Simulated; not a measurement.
Theory: DFT PBE, scalar-relativistic, plane waves, PAW. Settings: cutoff 420 eV, Γ-centred meshes spaced at most about 0.3 Å⁻¹, and about 0.25 Å⁻¹ or finer for metals (2π included), Gaussian smearing. No spin polarisation in the final relaxations.

All energies are static (0 K, no zero-point motion).

Two forms of MoW4 were relaxed alike.

A.

Space group R-3m:H (No. 166). a = 4.497 Å, b = 4.497 Å, c = 13.765 Å, α = 90.00°, β = 90.00°, γ = 120.00°
| atom | site | symmetry | x | y | z |
| --- | --- | --- | --- | --- | --- |
| Mo | 3b | -3m | 0.6667 | 0.3333 | 0.8333 |
| W | 6c | 3m | 0.0000 | 0.0000 | 0.6999 |
| W | 6c | 3m | 0.3333 | 0.6667 | 0.7668 |

B.

Space group R-3m:H (No. 166). a = 3.001 Å, b = 3.001 Å, c = 31.744 Å, α = 90.00°, β = 90.00°, γ = 120.00°
| atom | site | symmetry | x | y | z |
| --- | --- | --- | --- | --- | --- |
| Mo | 3a | -3m | 0.0000 | 0.0000 | 0.0000 |
| W | 6c | 3m | 0.3333 | 0.6667 | 0.8669 |
| W | 6c | 3m | 0.6667 | 0.3333 | 0.7328 |

Question: Which form is favoured at zero pressure, and by what margin per atom?

Answer: A is lower, by 0.40 eV/atom. A has Mo and W ordered on bcc sites, space group R-3m (No. 166), 16.1 Å³/atom and no gap on its mesh; B has Mo and W ordered on fcc sites, space group R-3m (No. 166), 16.5 Å³/atom and no gap. Counting all near atoms (those within 1.25 times the shortest distance at each site; a plus sign parts nearer from farther groups), A has Mo 8+6, W 8+6 and B has Mo 6+6, W 12. In A, around Mo lie 8 W at 2.75 Å and 6 W at 3.18 Å; W on its first site is surrounded by 1 Mo at 2.75 Å, 7 W at 2.75 Å, 3 W at 3.18 Å and 3 Mo at 3.18 Å; around W on its second site lie 5 W at 2.75–2.76 Å, 3 Mo at 2.75 Å and 6 W at 3.18 Å. In B, Mo is surrounded by 6 W at 2.72 Å and 6 Mo at 3.00 Å; W on its first site is surrounded by 6 W at 2.74–2.75 Å and 6 W at 3.00 Å; W on its second site has 3 Mo at 2.72 Å, 3 W at 2.74 Å and 6 W at 3.00 Å. Both come from invented guesses.

These runs have no spin–orbit coupling, which can matter for W. Cells relaxed within their symmetry can be saddle points.

Time and hardware: of two of the runs behind this (PBE cell relaxation; inputs of 5 atoms), the shorter took 3.4 min of wall time and the longer 3.6 min, on one thread of AMD EPYC 7R43 (Zen 3). Launch command: `dft run input.yaml --threads 1 --pin off --max-ram 2560MiB --backend cpu --events-out ev --progress --plain --runs-dir out`. The hosts were shared, and the program was a development build.
